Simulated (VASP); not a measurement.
Crystal: Cd2SeO.

```
CELL_PARAMETERS angstrom
3.98842 0.00000 0.00000
0.00000 4.01694 0.00000
0.00000 0.00000 5.36109
ATOMIC_POSITIONS crystal
O 0.00000 0.00000 0.99906
Cd 0.00000 0.50000 0.81332
Cd 0.50000 0.00000 0.18854
Se 0.50000 0.50000 0.49909
```

The cell was built by a generator and needn't be a form met in nature.

The cell isn't the ideal one: uniaxial_x strain -0.7%.

Base run:

* Program: VASP 6.6.1
* Functional: r2SCAN
* Potentials or basis: VASP PAW PBE potentials, release 64 (O, Cd, Se)
* Cutoff: 520 eV
* k mesh: 6 × 6 × 6
* Occupations: fermi-dirac, width 0.02 eV
* Spin: no spin polarisation

Its results: band gap on the k mesh none (metal or under the smearing width); pressure 1.2 GPa; largest force 0.055 eV/Å.

**Question.** The run is repeated on the same cell with these changes: functional from r2SCAN to PBE; further incar settings from ALGO = Normal; EDIFF = 1e-06; NBANDS = 26 to ALGO = Fast; EDIFF = 1e-06; NBANDS = 26. What comes out?

**Answer.** Band gap on the k mesh none (metal or under the smearing width); pressure 3.6 GPa; largest force 0.134 eV/Å.

Caveats: the PAW data sets were made with another functional, which shifts forces and pressure a little (some runs).

Not every run made on this cell is shown here.

Wall time of the runs with 4 atoms in the input: PBE single point, 67 s; r2SCAN single point, 5.1 min. They ran on one MPI rank of Intel Xeon 6975P-C (Granite Rapids). Launch command: `mpirun -np 1 vasp_std > vasp.out`. This isn't a like-for-like benchmark. The hosts were shared, so the times are rough.
